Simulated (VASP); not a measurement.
Here is a VASP 6.6.1 calculation.

File INCAR:

```
SYSTEM = P
PREC     = Accurate       ! precision mode
ENCUT    = 520            ! plane-wave cutoff, eV
EDIFF    = 1E-7           ! SCF threshold, eV
ISMEAR   = 0              ! smearing method
SIGMA    = 0.02           ! smearing width, eV
LREAL    = .FALSE.        ! projectors in reciprocal space
LASPH    = .TRUE.         ! aspherical terms in the spheres
NELM     = 80             ! most SCF steps
ALGO     = Normal         ! electronic algorithm
ISIF     = 2              ! what is computed and relaxed
LWAVE    = .FALSE.        ! write WAVECAR
LCHARG   = .FALSE.        ! write CHGCAR
METAGGA  = R2SCAN         ! meta-GGA
LMIXTAU  = .TRUE.       
IBRION   = 2              ! ionic algorithm
NSW      = 90             ! ionic steps
EDIFFG   = -0.005         ! ionic threshold
ISYM     = 0
```

Contents of KPOINTS:

```
Automatic mesh
0
G
  1 1 1
  0 0 0
```

Contents of POSCAR:

```
P
1.0
   12.0000000000      0.0000000000      0.0000000000
    0.0000000000     12.5000000000      0.0000000000
    0.0000000000      0.0000000000     13.0000000000
P
4
Direct
    0.5651130000      0.5625080000      0.5601040000
    0.5651130000      0.4374920000      0.4398960000
    0.4348870000      0.5625080000      0.4398960000
    0.4348870000      0.4374920000      0.5601040000
```

Potentials or basis: VASP PAW PBE potentials, release 64 (P).

Run with:

```bash
$ cat potpaw_PBE.64/P/POTCAR > POTCAR
$ mpirun -np 1 vasp_std > vasp.out
```

Q: Predict the gap between the frontier levels.

A: 5.47 eV.

Q: What does it give for the energy gained by relaxing?

A: 7.6 meV/atom.

Step by step:
| step | energy change (eV) | largest force (eV/Å) | pressure (GPa) |
| --- | --- | --- | --- |
| 1 | 0.0000 | 0.7813 | -0.13 |
| 2 | 0.0016 | 0.8880 | 0.12 |
| 3 | -0.0304 | 0.0111 | 0.00 |
| 4 | -0.0304 | 0.0148 | 0.00 |
| 5 | -0.0304 | 0.0100 | 0.00 |
| 6 | -0.0304 | 0.0100 | 0.00 |
| 7 | -0.0304 | 0.0050 | 0.00 |

Caveat: the PAW data sets were made with another functional, which shifts forces and pressure a little. r2SCAN opens gaps a little over a GGA but as a rule still falls short of measured ones.

The r2SCAN relaxation behind this (4 atoms in its input) took 22 min (wall time) on one MPI rank of Intel Xeon 6975P-C (Granite Rapids). The host was shared with other jobs, which can slow a run.
